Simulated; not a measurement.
All numbers below come from an electronic-structure code, DFT PBE, scalar-relativistic, plane waves, PAW. All cells share a 420 eV cutoff and Γ-centred k meshes spaced at most about 0.3 Å⁻¹ (about 0.25 or finer for metals, 2π included). No spin polarisation.

These are static total energies at zero pressure.

Question: Order these relaxed structures of Ge₂As by energy, lowest first, with the energy over the lowest of them.
A.

```xyz
6
Lattice="3.7787 0.0000 0.0000 -1.8893 3.2724 0.0000 0.0000 0.0000 9.9834" Properties=species:S:1:pos:R:3 pbc="T T T"
Ge    0.0000    2.1816    4.1279
Ge    1.8893    1.0908    9.1196
Ge    0.0000    2.1816    0.8638
Ge    1.8893    1.0908    5.8555
As    0.0000    0.0000    2.4959
As    0.0000    0.0000    7.4876
```

B.

```xyz
6
Lattice="-2.3967 5.8869 2.5261 2.3967 -5.8869 2.5261 2.3967 5.8869 -2.5261" Properties=species:S:1:pos:R:3 pbc="T T T"
Ge    0.0000    4.8759    0.7508
Ge    2.3967    1.0110    1.7753
Ge    0.0000    1.0110    0.7508
Ge    2.3967    4.8759    1.7753
As    0.0000    8.8304    0.8607
As    2.3967   -2.9435    1.6655
```

C.

```xyz
3
Lattice="3.8303 0.0000 0.0000 -1.9152 3.3171 0.0000 0.0000 0.0000 4.7763" Properties=species:S:1:pos:R:3 pbc="T T T"
Ge    1.9152    1.1057    3.2219
Ge    0.0000    2.2114    1.5543
As    0.0000    0.0000    0.0000
```

Answer: B (0 meV/atom), C (42 meV/atom), A (84 meV/atom). Forms: B Imma; C anti-cadmium iodide type, P-3m1; A P6_3/mmc. Counting As atoms around Ge (those within 1.25 times the shortest such distance or 1.15 times the sum of covalent radii): B has Ge 1; C has Ge 3; A has Ge 3. B holds Ge–Ge nets (shortest 2.52 Å) and As–As chains (shortest 2.53 Å) (bonds between like non-metal atoms; other contacts aren't counted). All come from invented guesses. The lowest form computed isn't among them: it has space group R-3m (No. 166), 25.4 Å³/atom and lies 103 meV/atom below the best shown. Even the lowest of the cells shown lies +0.11 eV/atom against the elements.

In P-3m1 an odd number of electrons in the primitive cell allows no gap without spin; a larger cell or a magnetic state could open one. Cells relaxed within their symmetry can be saddle points. Some candidate types were left out of the draw beforehand, so a known form may be missing.
